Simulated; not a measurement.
**Strain and the gap of CdBr2 (fluorite)**

CdBr2 in the fluorite structure, relaxed with r2SCAN. It is cubic, Fm-3m (No. 225); conventional cell a = 6.941 Å, 27.86 Å³ an atom. Cd is surrounded by 8 Br at 3.01 Å; Br is surrounded by 4 Cd at 3.01 Å.

The axes x, y and z are those of this cell:
```xyz
3
Lattice="0.0000 3.4704 3.4704 3.4704 0.0000 3.4704 3.4704 3.4704 0.0000" Properties=species:S:1:pos:R:3 pbc="T T T"
Cd    0.0000    0.0000    0.0000
Br    1.7352    1.7352    1.7352
Br    5.2056    5.2056    5.2056
```

Unstrained: With PBE the valence top lies at X and the conduction bottom at Γ, 0.314 eV higher; the smallest vertical gap, at Γ, is 1.230 eV. With r2SCAN the valence top lies at X and the conduction bottom at Γ, 0.925 eV higher; the smallest vertical gap, at Γ, is 1.854 eV. The HSE06 gap is indirect, 1.408 eV (X to Γ), below the direct gap of 2.394 eV at Γ. Meshes: PBE 6×6×6, r2SCAN 6×6×6, HSE06 4×4×4. Strains are changes of length per length. After each strain the atoms were relaxed again with r2SCAN within the symmetry that the strain leaves, so tilts or polar shifts that break it weren't tested; points keep the names that they have in the unstrained zone. No spin polarisation. The prototype was imposed, so other structures may be more stable.

Changes of the least gap in eV (an overlap counts as a negative gap):

| strain | volume change (%) | space group | PBE | r2SCAN | HSE06 | energy rise, r2SCAN (meV/atom) |
| --- | --- | --- | --- | --- | --- | --- |
| uniaxial -4.03 % along [111] | -4.0 | R-3m | +0.135 | +0.156 | +0.167 | 3.8 |
| isotropic +1.23 % on every length | +3.7 | Fm-3m | -0.087 | -0.103 | -0.106 | 5.2 |
| uniaxial -5.8 % along z | -5.8 | I4/mmm | -0.253 | -0.251 | -0.243 | 37.3 |

Uniaxial -4.03 % along [111], other directions held. HSE06: the gap goes from 1.408 to 1.575 eV (+0.167 eV). Stress change with r2SCAN, compression positive: xx +2.12, yy +2.12, zz +2.12, xy -0.42, xz -0.42, yz -0.42 GPa.

Isotropic +1.23 % on every length. HSE06: the gap goes from 1.408 to 1.302 eV (-0.106 eV). Stress change with r2SCAN, compression positive: xx -1.52, yy -1.52, zz -1.52 GPa. For HSE06, dE_g/d ln V = -2.9 eV over this step.

Uniaxial -5.8 % along z, other directions held. HSE06: the gap goes from 1.408 to 1.165 eV (-0.243 eV). Stress change with r2SCAN, compression positive: xx +0.99, yy +0.99, zz +8.02 GPa.

Spin-orbit coupling is left out.

The meshes of the hybrids are coarse, so their gaps aren't converged to the digits shown.

Wall times with 3 atoms in the input: PBE single point (4 runs), 2.5 to 8 s each; r2SCAN single point (4 runs), 6 to 15 s each; HSE06 single point (4 runs), 58 s to 3.9 min each. They ran on 2 to 4 threads (processor not recorded). The times give a sense of scale, and aren't a controlled comparison. The program was a development build.
